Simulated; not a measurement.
## GaAsO4 — ⁷⁵As nuclear quadrupole resonance

Cell: a diffraction structure from the COD, its atoms then relaxed with PBE in this cell.

```cif
data_GaAsO4
_symmetry_space_group_name_H-M 'P3_121'
_symmetry_Int_Tables_number 152
_cell_length_a 5.0170
_cell_length_b 5.0170
_cell_length_c 11.4010
_cell_angle_alpha 90.000
_cell_angle_beta 90.000
_cell_angle_gamma 120.000
loop_
_atom_site_label
_atom_site_type_symbol
_atom_site_symmetry_multiplicity
_atom_site_Wyckoff_symbol
_atom_site_fract_x
_atom_site_fract_y
_atom_site_fract_z
Ga Ga 3 a 0.4481 0.0000 0.3333
As As 3 b 0.4468 0.0000 0.8333
O7 O 6 c 0.3933 0.3212 0.3808
O13 O 6 c 0.3925 0.2986 0.8698
```

One atom of each set is listed.

All values are calculated (DFT, r2SCAN, plane waves and PAW, scalar-relativistic, 500 eV cutoff, Γ-centred 5×5×2 k-points, Fermi–Dirac smearing 0.02 eV), not measured.

⁷⁵As: I = 3/2, Q = 311.0 mb (year-2017 value). Static lattice, zero field.

**Question.** At which frequencies do the ⁷⁵As NQR lines lie?

**Answer.** For I = 3/2 there is one line, ν = (|C_Q|/2)(1 + η²/3)^½.

| site | atoms | V_zz (10²¹ V/m²) | C_Q (MHz) | η | line frequencies (MHz) |
| --- | --- | --- | --- | --- | --- |
| As | 3 | -0.84 | -6.30 | 0.31 | 3.20 |

The largest force is 0.6 eV/Å, so the atoms aren't at the calculated equilibrium and relaxing them would move these values.

The run took 47 s of wall time (47 s of CPU time) and 1.1 GiB at its peak, on 1 thread of Intel Xeon Platinum 8375C CPU @ 2.90GHz (Ice Lake) (x86_64; 2 cores open to the job, memory cap 2.5 GiB, no GPU), a shared host with a load of 0.3 a core.
